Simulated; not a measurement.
## 6 guesses for Zn2CdSe3 and where they end

These are results of DFT PBE, scalar-relativistic, plane waves, PAW, not measurements. All cells share a 420 eV cutoff and Γ-centred k meshes spaced at most about 0.3 Å⁻¹ (about 0.25 or finer for metals, 2π included). No spin polarisation in the final relaxations.

Each guess was relaxed in cell and atoms at zero pressure, within the symmetry of its start. These are static total energies at zero pressure. Coordination counts Se atoms around Cd and Zn (those within 1.25 times the shortest such distance or 1.15 times the sum of covalent radii, 1.27 where that leaves under three; a plus sign parts nearer from farther groups; the shortest distance is added where it exceeds 1.18 times the sum of covalent radii).

| guess | made from | start group | V start (Å³/atom) | end group | V end (Å³/atom) | coordination at the end | gap on mesh (eV) | E over the lowest end (meV/atom) |
| --- | --- | --- | --- | --- | --- | --- | --- | --- |
| 1 | LaAl2Ag3 type | Cmmm | 22.5 | Cmmm | 24.9 | Zn 4, Cd 2 | 0 | 328 |
| 2 | Li2PrO3 type | Cmmm | 21.6 | Cmmm | 23.3 | Zn 1+4, Cd 6 | 0 | 0 |
| 3 | random cell | P6/mmm | 24.7 | P6/mmm | 32.6 | Zn 6 from 3.9 Å, Cd 2 | 0 | 783 |
| 4 | YSi2Ru3 type | P6/mmm | 23.9 | P6/mmm | 25.2 | Zn 6, Cd 12 from 4.1 Å | 0 | 419 |
| 5 | NdB2Ir3 type | P6/mmm | 21.9 | P6/mmm | 25.0 | Zn 6, Cd 12 from 4.1 Å | 0 | 427 |
| 6 | random cell | I4/mmm | 24.1 | ? | ? | ? | ? | ? |

Guess 6 as it starts:

```
Zn Cd Se
1.0
    -2.85185    2.85185    4.44229
     2.85185   -2.85185    4.44229
     2.85185    2.85185   -4.44229
Zn Cd Se
2 1 3
Direct
  0.50000 0.00000 0.50000
  0.00000 0.50000 0.50000
  0.00000 0.00000 0.00000
  0.73954 0.73954 0.00000
  0.26046 0.26046 0.00000
  0.50000 0.50000 0.00000
```

Q: Fill in the missing row: what does this guess relax into, and where does it rank?

A: It ends in space group I4/mmm (No. 139), with a = 5.442 Å, c = 10.429 Å, 25.7 Å³/atom and no gap. It lies 0.69 eV/atom over the lowest end, above guess 5 and below guess 3. Counting Se atoms around Cd and Zn, this end has Zn 2, Cd 2 and the lowest (guess 2) has Zn 1+4, Cd 6.

```cif
data_structure
_symmetry_space_group_name_H-M 'I4/mmm'
_symmetry_Int_Tables_number 139
_cell_length_a 5.4420
_cell_length_b 5.4420
_cell_length_c 10.4286
_cell_angle_alpha 90.000
_cell_angle_beta 90.000
_cell_angle_gamma 90.000
_cell_volume 308.84
loop_
_atom_site_label
_atom_site_type_symbol
_atom_site_symmetry_multiplicity
_atom_site_Wyckoff_symbol
_atom_site_fract_x
_atom_site_fract_y
_atom_site_fract_z
_atom_site_occupancy
Zn1 Zn 4 c 0.00000 0.50000 0.00000 1
Cd1 Cd 2 a 0.00000 0.00000 0.00000 1
Se1 Se 4 e 0.50000 0.50000 0.25576 1
Se2 Se 2 b 0.50000 0.50000 0.00000 1
```

Energies over the elements count from the elements' standard structures at the same level, with no fitted energy shifts.

Q: Is the lowest end bound against the elements?

A: Yes: its formation energy is −0.41 eV/atom. Whether it is stable depends on the other phases of the system, which aren't compared here.

The k mesh leaves some 4 meV/atom of noise in the energy of each metallic cell. The zero gap of Cmmm at 23.3 Å³/atom may come from the functional, which often closes small gaps. A magnetic state wasn't ruled out in cells without spin, among them I4/mmm, P6/mmm at 32.6 Å³/atom. The reference form of Se is held partly by dispersion forces, which this level lacks. Cells relaxed within their symmetry can be saddle points. A lower structure may well exist outside this small set. Some candidate types were left out of the draw beforehand, so a known form may be missing.

Run times: 5 of the runs behind this (PBE cell relaxation; inputs of 6 atoms) took 2.4 to 6.4 min of wall time each (median 3.6 min), on one thread of Arm Neoverse V1. Launch command: `dft run input.yaml --threads 1 --pin off --max-ram 2560MiB --backend cpu --events-out ev --progress --plain --runs-dir out`. The hosts were shared, and the program was a development build.
